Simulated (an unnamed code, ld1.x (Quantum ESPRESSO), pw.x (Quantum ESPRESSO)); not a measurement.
Re: does the TM potential hold in the solid?

```json
{
  "Element": "rhenium",
  "Generator": "ld1.x (Quantum ESPRESSO) 7.5",
  "Type": "norm-conserving Troullier–Martins (Kleinman–Bylander form)",
  "Functional": "PBE",
  "Relativity": "scalar-relativistic",
  "Frozen core": "[Xe] 4f14",
  "Valence charge": "7",
  "Reference configuration": "5d5 6s2 6p0",
  "Partial waves": "6s (bound): rc 2.20 bohr; 5d (bound): rc 2.55 bohr; 6p (bound, empty): rc 3.90 bohr",
  "Local potential": "the p channel",
  "Core correction": "none"
}
```

Crystal test: diamond Re in pw.x 7.5, no spin, 8³ k-points, Fermi–Dirac smearing 0.01 Ry, cutoffs 45/180 Ry. The reference is all-electron LAPW (unnamed code) with the same functional, mesh and smearing; V0 and B0 come from Birch–Murnaghan fits to the pressures at five volumes. Errors are pseudo minus all-electron; Δ is the rms difference of the E(V) curves that follow from these fits, minima aligned, over ±6 % about the mean V0. Mesh and smearing are coarse, so the numbers serve the comparison and aren't converged zero-temperature values; the lattice is a test structure that the element need not adopt.

All-electron: a0 = 5.652 Å (V0 = 22.57 Å³/atom), B0 = 176.6 GPa.

Q: How far does the potential miss the all-electron equation of state?

A: mean pressure error (GPa): +18.33. The pressure does not cross zero within the volumes sampled, so no fit is given. The largest radius (3.90 bohr) exceeds half the bond length (2.31 bohr), so the spheres overlap, which is one possible source of error among others. This is a poor potential for the solid. Atomic configuration tests: 1 of 7 tests not solved or not reliable.

```csv
V (Å³/atom),P all-electron (GPa),P pseudo (GPa)
21.456,9.93,32.31
22.020,4.57,24.64
22.585,-0.13,17.93
23.150,-4.26,12.07
23.714,-7.88,6.94
```

Q: At the middle volume, how do free energy and pressure move when the wave cutoff is lowered (ecutrho kept at four times it)?

A:

| cutoff (Ry) | shift of F (meV/atom) | shift of P (GPa) |
| --- | --- | --- |
| 20 | +1956.9 | -59.45 |
| 27 | +139.8 | -7.59 |
| 36 | +2.4 | +0.06 |

Input at the middle volume:

```
&control
  calculation='scf', prefix='x', pseudo_dir='./', outdir='./tmp', tstress=.true., disk_io='none'
/
&system
  ibrav=0, nat=2, ntyp=1, ecutwfc=45, ecutrho=180, nbnd=15,
  occupations='smearing', smearing='fd', degauss=0.01
/
&electrons
  conv_thr=1e-09, mixing_beta=0.4, electron_maxstep=70
/
ATOMIC_SPECIES
Re 1.0 Re.UPF
CELL_PARAMETERS angstrom
  0.00000000 2.82665864 2.82665864
  2.82665864 0.00000000 2.82665864
  2.82665864 2.82665864 0.00000000
ATOMIC_POSITIONS crystal
Re 0.0000 0.0000 0.0000
Re 0.2500 0.2500 0.2500
K_POINTS automatic
8 8 8 0 0 0
```

```bash
pw.x < Re.scf.in > Re.scf.out
```

Lines of the output:

```
Message from routine setup:
     using ibrav=0 with symmetry is DISCOURAGED, use correct ibrav instead
     lattice parameter (alat)  =       7.5542  a.u.
     unit-cell volume          =     304.8223 (a.u.)^3
     number of electrons       =        14.00
     number of Kohn-Sham states=           15
     kinetic-energy cutoff     =      45.0000  Ry
     charge density cutoff     =     180.0000  Ry
     scf convergence threshold =      1.0E-09
     Exchange-correlation= PBE
     number of k points=    29  Fermi-Dirac smearing, width (Ry)=  0.0100
     iteration #  1     ecut=    45.00 Ry     beta= 0.40
     total energy              =     -43.96616427 Ry
     estimated scf accuracy    <       0.05084490 Ry
     iteration #  2     ecut=    45.00 Ry     beta= 0.40
     total energy              =     -43.96508259 Ry
     estimated scf accuracy    <       0.01197264 Ry
     iteration #  3     ecut=    45.00 Ry     beta= 0.40
     total energy              =     -43.96563793 Ry
     estimated scf accuracy    <       0.00087439 Ry
     iteration #  4     ecut=    45.00 Ry     beta= 0.40
     total energy              =     -43.96569096 Ry
     estimated scf accuracy    <       0.00000744 Ry
     iteration #  5     ecut=    45.00 Ry     beta= 0.40
     total energy              =     -43.96569220 Ry
     estimated scf accuracy    <       0.00000086 Ry
     iteration #  6     ecut=    45.00 Ry     beta= 0.40
     total energy              =     -43.96569236 Ry
     estimated scf accuracy    <          8.2E-09 Ry
     iteration #  7     ecut=    45.00 Ry     beta= 0.40
     the Fermi energy is     9.7619 ev
!    total energy              =     -43.96569236 Ry
     estimated scf accuracy    <          5.3E-10 Ry
     smearing contrib. (-TS)   =      -0.00561853 Ry
     The total energy is F=E-TS. E is the sum of the following terms:
     one-electron contribution =      10.47832954 Ry
     hartree contribution      =       5.02148071 Ry
     xc contribution           =     -10.04536846 Ry
     ewald contribution        =     -49.41451563 Ry
     convergence has been achieved in   7 iterations
          total   stress  (Ry/bohr**3)                   (kbar)     P=      179.34
     Message from routine punch:
     Nothing written, as per user request (disk_io='none')
```

The run at the middle volume (29 k-points, 7 iterations) took about 9 s on one core of a shared host (Neoverse-V1, 32 threads, 247 GiB, load 20).
